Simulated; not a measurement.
Level of theory: DFT PBE, scalar-relativistic, plane waves, PAW. All cells share a 420 eV cutoff and Γ-centred k meshes spaced about 0.3 Å⁻¹ or finer (0.25 for metals, 2π included). No spin polarisation.

These are static total energies at zero pressure.

Two relaxed structures of SrAlO:

A.

```yaml
crystal:
  lattice:
    - [3.87862, 0.00000, 0.00000]
    - [0.00000, 3.87862, 0.00000]
    - [0.00000, 0.00000, 7.56583]
  atoms:
    - { symbol: Sr, position: [0.00000, 0.00000, 0.75000] }
    - { symbol: Sr, position: [0.00000, 0.00000, 0.25000] }
    - { symbol: Al, position: [0.50000, 0.50000, 0.50000] }
    - { symbol: Al, position: [0.50000, 0.50000, 0.00000] }
    - { symbol: O, position: [0.50000, 0.00000, 0.50000] }
    - { symbol: O, position: [0.00000, 0.50000, 0.00000] }
```

B.

```yaml
crystal:
  lattice:
    - [3.64887, 0.00000, 0.00000]
    - [0.00000, 3.64887, 0.00000]
    - [0.00000, 0.00000, 9.70625]
  atoms:
    - { symbol: Sr, position: [0.50000, 0.00000, 0.63406] }
    - { symbol: Sr, position: [0.00000, 0.50000, 0.36594] }
    - { symbol: Al, position: [0.50000, 0.50000, 0.00000] }
    - { symbol: Al, position: [0.00000, 0.00000, 0.00000] }
    - { symbol: O, position: [0.50000, 0.00000, 0.38048] }
    - { symbol: O, position: [0.00000, 0.50000, 0.61952] }
```

Question: Which form is favoured at zero pressure, and by what margin per atom?

Answer: A is lower, by 122 meV/atom. A has space group P4_2/mmc (No. 131), 19.0 Å³/atom and no gap on its mesh; B has space group P4/nmm (No. 129), 21.5 Å³/atom and no gap. Counting O atoms around Al and Sr (those within 1.25 times the shortest such distance or 1.15 times the sum of covalent radii, 1.27 where that leaves under three; the shortest distance is added where it exceeds 1.18 times the sum of covalent radii), A has Sr 4, Al 2 and B has Sr 5, Al 4 from 4.1 Å. The denser one is the lower, and pressure would at first widen the difference. In A, around Sr lie 4 O at 2.71 Å, 8 Al at 3.33 Å and 6 Sr at 3.78–3.88 Å; around Al lie 2 O at 1.94 Å, 8 Sr at 3.33 Å and 6 Al at 3.78–3.88 Å; O is surrounded by 2 Al at 1.94 Å and 4 Sr at 2.71 Å. In B, Sr is surrounded by 5 O at 2.46–2.58 Å, 8 Sr at 3.65–3.66 Å and 4 Al at 3.99 Å; Al is surrounded by 4 Al at 2.58 Å; around O lie 5 Sr at 2.46–2.58 Å. Both come from trial cells of a structure search, whose lowest cell (Pnma, 23.7 Å³/atom) lies 190 meV/atom below the lower of the two.

Trial moments fell under 0.15 μB along the way in P4_2/mmc and P4/nmm; another start might hold them. Cells relaxed within their symmetry can be saddle points. Some structure types and database cells were kept out of the candidates from the start, so a known form may be missing.

Wall times, where recorded: PBE single point (4 runs, 6 atoms), 6.1 to 9.9 s each; PBE cell relaxation (3 runs, 6 to 12 atoms), 28 s to 5.5 min each. They ran on one thread of Intel Xeon 6975P-C (Granite Rapids). Launch command: `dft run input.yaml --threads 1 --pin off --max-ram 2560MiB --backend cpu --events-out ev --progress --plain --runs-dir out`. Each time covers all that its run computed. The hosts were shared with other jobs. The program was a development build.
